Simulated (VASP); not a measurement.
Cu2O:

```
O Cu
1.0
     0.00000    2.54628    2.54628
     2.54628    0.00000    2.54628
     2.54628    2.54628    0.00000
O Cu
1 2
Direct
  0.00000 0.00000 0.00000
  0.25000 0.25000 0.25000
  0.75000 0.75000 0.75000
```

The cell was built by a generator and needn't be a form met in nature.

Base run:

```yaml
Program: VASP 6.6.1
Functional: r2SCAN
Potentials_or_basis: VASP PAW PBE potentials, release 64 (O, Cu)
Cutoff: 520 eV
k_mesh: 6 × 6 × 6
Occupations: fermi-dirac, width 0.02 eV
Spin: no spin polarisation
```

Its results: band gap on the k mesh none (metal or under the smearing width); pressure 0.5 GPa.

Task: The run is repeated on the same cell with these changes: functional from r2SCAN to HSE06; k mesh from 6 × 6 × 6 to 4 × 4 × 4. What comes out?

Result: Band gap on the k mesh none (metal or under the smearing width); pressure 2.7 GPa.

Several settings changed at once, so the effect can't be laid on one alone.

Caveats: some runs use coarse meshes; the PAW data sets were made with another functional, which shifts forces and pressure a little; the run has no spin polarisation; semilocal functionals often make such compounds metallic where correlation or magnetic order opens a gap, which also shifts bond lengths (some runs).

Wall times with 3 atoms in the input: r2SCAN single point, 34 s; HSE06 single point, 8.9 min. They ran on one MPI rank of Intel Xeon 6975P-C (Granite Rapids). Launch command: `mpirun -np 1 vasp_std > vasp.out`. Each time covers all that its run computed. The hosts were shared with other jobs, which can slow a run.
